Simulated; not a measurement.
All numbers below come from DFT PBE, scalar-relativistic, plane waves, PAW. All cells share a 420 eV cutoff and Γ-centred k meshes spaced at most about 0.3 Å⁻¹ (2π included). No spin polarisation.

These are static total energies at zero pressure.

Two relaxed structures of Hf2ZrSe6:

A.

```
Zr Hf Se
1.0
     6.54987    0.00000    0.00000
    -3.27494    5.67236    0.00000
     0.00000    0.00000    6.99405
Zr Hf Se
1 2 6
Direct
  0.00000 0.00000 0.00000
  0.66667 0.33333 0.00000
  0.33333 0.66667 0.00000
  0.33556 0.33556 0.77439
  0.00000 0.66444 0.77439
  0.66444 0.00000 0.77439
  0.00000 0.33556 0.22561
  0.66444 0.66444 0.22561
  0.33556 0.00000 0.22561
```

B.

```
Zr Hf Se
1.0
     3.27489    1.89076    6.99733
    -3.27489    1.89076    6.99733
     0.00000   -3.78151    6.99733
Zr Hf Se
1 2 6
Direct
  0.50000 0.50000 0.50000
  0.83334 0.83334 0.83334
  0.16666 0.16666 0.16666
  0.42483 0.08925 0.76039
  0.08925 0.76039 0.42483
  0.76039 0.42483 0.08925
  0.23961 0.57517 0.91075
  0.91075 0.23961 0.57517
  0.57517 0.91075 0.23961
```

Question: Which placement of the atoms is lower in energy, and by how much?

Answer: They are level within the accuracy (under 1 meV/atom apart). The two share one framework of sites and differ in which element sits where. A has Zr and Hf ordered on cadmium iodide sites, space group P-31m (No. 162), 28.9 Å³/atom and a gap of 0.50 eV on its mesh; B has Zr and Hf ordered on cadmium iodide sites, space group R-3 (No. 148), 28.9 Å³/atom and a gap of 0.50 eV. Counting Se atoms around Hf and Zr (those within 1.25 times the shortest such distance or 1.15 times the sum of covalent radii, 1.27 where that leaves under three), A and B both have Hf 6, Zr 6. In A, around Zr lie 6 Se at 2.71 Å and 6 Hf at 3.78 Å; Hf has 6 Se at 2.69 Å, 3 Zr at 3.78 Å and 3 Hf at 3.78 Å; Se has 2 Hf at 2.69 Å and 1 Zr at 2.71 Å. In B, around Zr lie 6 Se at 2.71 Å and 6 Hf at 3.78 Å; Hf has 6 Se at 2.69 Å, 3 Zr at 3.78 Å and 3 Hf at 3.78 Å; Se is surrounded by 2 Hf at 2.69 Å and 1 Zr at 2.71 Å. Both come from invented guesses.

No dispersion correction is applied, so the spacing and binding between layers, chains or molecules are poorly described (P-31m, R-3), and this can change margins and order among such cells. These runs have no spin–orbit coupling, which can matter for Hf. Kohn–Sham gaps at this level usually fall short of measured ones. Cells relaxed within their symmetry can be saddle points.
